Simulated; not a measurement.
## Zone-centre phonons of BAs: input and output

These are results of an electronic-structure code, DFT PBE0, scalar-relativistic, plane waves, PAW, not measurements.

Launched with:
```bash
dft run input.yaml --threads 4 --pin off --max-ram 12288MiB --backend cpu --events-out ev --progress --plain --runs-dir out
```

Input (bare energies are in eV):
```yaml
crystal:
  lattice:
    - [0.0, 2.2841, 2.2841]
    - [2.2841, 0.0, 2.2841]
    - [2.2841, 2.2841, 0.0]
  atoms:
    - { symbol: B, position: [0.0, 0.0, 0.0] }
    - { symbol: As, position: [0.5, 0.5, 0.5] }
basis:
  ecutwfc: 420
kpoints:
  mp_grid: { grid: [12, 12, 12] }
hamiltonian:
  xc: pbe0
scf:
  occupations: { method: fermi_dirac, width: 0.15 }
output:
  eigenvalues: true
phonons:
  method: fd
  eigenvectors: true
  amplitude: 0.01
  supercell: [1, 1, 1]
```

The end of the output:
```
--- Phonons: 2 displaced members + reference (amplitude 0.01 Å, Σ member SCF iterations 43) ---
  symmetry images taken by strict's conditions (phonons.symmetry_images: auto; settled by no image being taken that strict refuses)
  ASR residual: 2.521e-6 → 0.000e0 eV/Å²; symmetrization residual: 4.094e-6 eV/Å²
  largest component of a force at the reference: 3.5e-29 eV/Å
  ASR residual per site (eV/Å²): 2.52e-6 1.62e-6
  Γ frequencies (cm⁻¹): 0.00 0.00 0.00 29.39 29.39 29.39
  density of states and harmonic sums: on the 23×23×23 q-mesh, interpolated from the force constants of a 1×1×1 supercell (no non-analytic term)
  largest difference from the sums on the solved wave vectors: F 1.13e0 eV, S 1.39e-3 and C_V 2.58e-4 eV/K
  zero-point energy: 0.006909 eV/cell skipped modes (ω ≤ 0): 3   left out of the sums: 4.11e-5 of the cell's modes: C_V's classical limit lies that fraction below 3 k_B per atom; for a crystal, a wire or a layer, F and S can be off by ...
```

It took 2.5 min on 4 threads of Intel(R) Xeon(R) Platinum 8375C CPU @ 2.90GHz (Ice Lake), on a shared host, peak memory 5.1 GiB.

The cell is the ideal cubic rocksalt prototype; this isn't the usual structure of the compound. In a metal, frequencies and elastic constants depend on the k mesh and the smearing, soft modes and shear constants most.